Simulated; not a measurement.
## What a trial cell of Mo relaxes into

The calculation used an electronic-structure code, DFT r2SCAN, scalar-relativistic, plane waves, PAW. Cutoff 500 eV, Γ-centred k mesh, Gaussian smearing, no spin polarisation in the final step.

The start puts Mo on the alpha-mercury structure type (R-3m, No. 166), at a guessed volume.

```
CELL_PARAMETERS angstrom
1.50634 0.86969 1.94519
-1.50634 0.86969 1.94519
0.00000 -1.73938 1.94519
ATOMIC_POSITIONS crystal
Mo 0.00000 0.00000 0.00000
```

Cell and atoms relax at zero pressure; the relaxation can't lower the symmetry of the start. After a coarse first stage the cell is made exact in the group found at 0.06 Å.

Energies count from the standard state of Mo at the same level.

**Question.** What does it relax into?

**Answer.** It keeps R-3m (No. 166). The result has the alpha-mercury structure. Conventional cell: a = 3.001 Å, c = 6.173 Å. Around Mo lie 6 Mo at 2.69 Å and 6 Mo at 3.00 Å.

Space group R-3m:H (No. 166). a = 3.001 Å, b = 3.001 Å, c = 6.173 Å, α = 90.00°, β = 90.00°, γ = 120.00°
```
atom site symmetry x y z
  Mo    3a       -3m  0.0000  0.0000  0.0000
```

**Question.** What are its volume, energy, density and gap?

**Answer.** The volume per atom is 16.05 Å³ and the density is 9.92 g/cm³. The energy over the standard structure is 0.41 eV/atom. The gap on the 18×18×18 mesh is 0 eV (a metal).

The final run used a 18×18×18 mesh on its 1-atom cell and 0.10 eV smearing. For metals, differences of a few meV/atom aren't resolved. Symmetry constrained the relaxation, so the result can be a saddle point.

Cost: 4 timed runs behind this took 2.4 to 85 s of wall time each, on one thread (processor not recorded). Among them: r2SCAN single point, 2.4 s; r2SCAN cell relaxation (2 runs), 15 to 85 s each. This isn't a like-for-like benchmark. The program was a development build.
